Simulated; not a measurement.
Method: DFT PBE, scalar-relativistic, plane waves, PAW. Settings: cutoff 420 eV, Γ-centred meshes spaced at most about 0.3 Å⁻¹, and about 0.25 Å⁻¹ or finer for metals (2π included), Gaussian smearing. No spin polarisation.

Temperature and zero-point effects are left out.

Two relaxed structures of HfTa2N4:

A.

```
Hf Ta N
1.0
     3.10742   -4.26091    0.00000
     3.10742    4.26091    0.00000
     0.00000    0.00000    3.15108
Hf Ta N
1 2 4
Direct
  0.00000 0.00000 0.00000
  0.00000 0.50000 0.50000
  0.50000 0.00000 0.50000
  0.23799 0.23799 0.50000
  0.76201 0.76201 0.50000
  0.74524 0.25476 0.00000
  0.25476 0.74524 0.00000
```

B.

```
Hf Ta N
1.0
    -3.36339    3.36339    3.66957
     3.36339   -3.36339    3.66957
     3.36339    3.36339   -3.66957
Hf Ta N
2 4 8
Direct
  0.00000 0.00000 0.00000
  0.75000 0.25000 0.50000
  0.87500 0.62500 0.25000
  0.37500 0.62500 0.75000
  0.37500 0.12500 0.75000
  0.37500 0.62500 0.25000
  0.54022 0.33950 0.20072
  0.61123 0.91050 0.70072
  0.08950 0.79022 0.70072
  0.08950 0.38877 0.29928
  0.20978 0.91050 0.29928
  0.13877 0.33950 0.79928
  0.66050 0.45978 0.79928
  0.66050 0.86123 0.20072
```

Problem. Which is lower in energy, and by how much?

Solution. A is lower, by 24 meV/atom. A has space group Cmmm (No. 65), 11.9 Å³/atom and no gap on its mesh; B has space group I4_1/amd (No. 141), 11.9 Å³/atom and no gap. Counting N atoms around Hf and Ta (those within 1.25 times the shortest such distance or 1.15 times the sum of covalent radii), A has Hf 6, Ta 6 and B has Hf 4, Ta 6. In A, Hf is surrounded by 6 N at 2.16–2.17 Å, 8 Ta at 3.07 Å and 2 Hf at 3.15 Å; Ta has 6 N at 2.13–2.21 Å, 4 Hf at 3.07 Å and 4 Ta at 3.11–3.15 Å; N on a site of symmetry 2mm is surrounded by 2 Ta at 2.13 Å and 2 Hf at 2.16 Å; 1 more site not described. In B, Hf has 4 N at 2.12 Å, 4 N at 2.83 Å and 4 Ta at 3.23 Å; Ta is surrounded by 6 N at 2.12–2.17 Å, 4 Ta at 3.00 Å and 2 Hf at 3.23 Å; N is surrounded by 1 Hf at 2.12 Å and 3 Ta at 2.12–2.17 Å. Both come from invented guesses. The lowest form computed isn't among them: it has the spinel type, space group Fd-3m (No. 227), 12.6 Å³/atom and lies 32 meV/atom below the best shown.

For metals, differences of a few meV/atom aren't resolved. Spin–orbit coupling, which can matter for Hf and Ta, is left out. Cells relaxed within their symmetry can be saddle points. Some structure types and database cells were kept out of the candidates from the start, so a known form may be missing.
